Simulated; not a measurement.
Relaxed free-standing sheet of LaP:

```
CELL_PARAMETERS angstrom
4.80102 0.00000 0.00000
-2.40051 4.15780 0.00000
0.00000 0.00000 28.00000
ATOMIC_POSITIONS crystal
La 0.33333 0.66667 0.50000
P 0.66667 0.33333 0.50000
```

Theory: DFT PBE+D3(BJ), scalar-relativistic, plane waves, PAW. Settings: cutoff 420 eV, Γ-centred mesh 9×9×1 on the computed 2-atom cell, Gaussian smearing of 0.02 eV; no spin polarisation. No periodic images along c.

* Band gap on the sampled k points: 1.18 eV
* Least direct gap: 1.47 eV
* Ionisation potential from the Kohn-Sham band edge: 3.56 eV
* Electron affinity from the Kohn-Sham band edge: 2.38 eV
* Bader charges (e): La1 1.66, P2 -1.66

Path Γ–M–K–Γ, 16 steps a segment, one row in 2; levels in eV from the Fermi level, bands counted among those of the PAW valence electrons:

| k (1/Å) | point | band 6 | band 7 | band 8 | band 9 | band 10 | band 11 |
| --- | --- | --- | --- | --- | --- | --- | --- |
| 0.000 | Γ | -2.12 | -2.12 | -1.15 | 0.59 | 1.60 | 1.67 |
| 0.094 |  | -2.13 | -2.08 | -1.17 | 0.62 | 1.61 | 1.67 |
| 0.189 |  | -2.17 | -1.97 | -1.22 | 0.70 | 1.63 | 1.66 |
| 0.283 |  | -2.20 | -1.80 | -1.30 | 0.82 | 1.63 | 1.64 |
| 0.378 |  | -2.20 | -1.58 | -1.39 | 0.96 | 1.62 | 1.63 |
| 0.472 |  | -2.15 | -1.47 | -1.32 | 1.12 | 1.60 | 1.61 |
| 0.567 |  | -2.07 | -1.53 | -1.08 | 1.25 | 1.57 | 1.58 |
| 0.661 |  | -1.98 | -1.57 | -0.89 | 1.29 | 1.55 | 1.59 |
| 0.756 | M | -1.94 | -1.59 | -0.82 | 1.27 | 1.55 | 1.64 |
| 0.810 |  | -1.95 | -1.59 | -0.81 | 1.26 | 1.52 | 1.64 |
| 0.865 |  | -1.95 | -1.59 | -0.78 | 1.22 | 1.44 | 1.63 |
| 0.919 |  | -1.94 | -1.58 | -0.74 | 1.17 | 1.34 | 1.63 |
| 0.974 |  | -1.94 | -1.58 | -0.69 | 1.09 | 1.24 | 1.63 |
| 1.028 |  | -1.92 | -1.58 | -0.65 | 1.01 | 1.15 | 1.64 |
| 1.083 |  | -1.90 | -1.58 | -0.62 | 0.94 | 1.08 | 1.64 |
| 1.137 |  | -1.88 | -1.58 | -0.60 | 0.90 | 1.04 | 1.65 |
| 1.192 | K | -1.88 | -1.58 | -0.59 | 0.88 | 1.03 | 1.66 |
| 1.301 |  | -1.92 | -1.58 | -0.63 | 0.95 | 1.08 | 1.63 |
| 1.410 |  | -2.02 | -1.56 | -0.78 | 1.15 | 1.21 | 1.56 |
| 1.519 |  | -2.13 | -1.51 | -1.06 | 1.21 | 1.38 | 1.56 |
| 1.628 |  | -2.20 | -1.44 | -1.39 | 1.06 | 1.53 | 1.61 |
| 1.737 |  | -2.21 | -1.69 | -1.34 | 0.89 | 1.62 | 1.63 |
| 1.846 |  | -2.18 | -1.92 | -1.25 | 0.73 | 1.63 | 1.65 |
| 1.955 |  | -2.14 | -2.07 | -1.18 | 0.63 | 1.61 | 1.67 |
| 2.064 | Γ | -2.12 | -2.12 | -1.15 | 0.59 | 1.60 | 1.67 |

Spin-orbit coupling is left out, which matters for the bands of heavy elements. Empty f levels come out too low without a Hubbard U and can form the conduction band's edge or flat bands above it. The sheet is a generated trial structure of the honeycomb type, which may not exist.

Time and hardware: the PBE+D3(BJ) single point behind this (2 atoms in its input) took 37 s (wall time) on 2 threads of Arm Neoverse V1, with a peak memory of 0.66 GiB. Launch command: `dft run input.yaml --threads 2 --pin off --max-ram 5632MiB --backend cpu --events-out ev --progress --plain --runs-dir out`. The host was shared, and the program was a development build.
